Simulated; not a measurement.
**Structure relaxation of Ag3F**

Method: DFT PBE, scalar-relativistic, plane waves, PAW. Cutoff 420 eV, Γ-centred k mesh, Gaussian smearing, no spin polarisation in the final step.

This is the end of a relaxation of cell and atoms.

```
CELL_PARAMETERS angstrom
4.05222 0.00000 0.00000
0.00000 4.05222 0.00000
0.00000 0.00000 4.05222
ATOMIC_POSITIONS crystal
Ag 0.00000 0.50000 0.50000
Ag 0.50000 0.00000 0.50000
Ag 0.50000 0.50000 0.00000
F 0.00000 0.00000 0.00000
```

Formation energies are uncorrected and refer to the elements' standard structures at the same level (F₂ as a molecule).

What space group does it have?

Pm-3m (No. 221). Conventional cell: a = 4.052 Å. Around Ag lie 4 F at 2.87 Å and 8 Ag at 2.87 Å; F has 12 Ag at 2.87 Å.

What is its formation energy per atom?

-0.32 eV/atom.

Is it a metal?

Yes, bands cross the Fermi level on the 12×12×12 mesh.

The final run used a 12×12×12 mesh on its 4-atom cell and 0.10 eV smearing. For metals, differences of a few meV/atom aren't resolved. The cell came from a trial start, so Ag3F may not exist in this structure.

Cost: 4 runs of about 19 core-minutes in all, on Arm Neoverse V1 (shared hosts).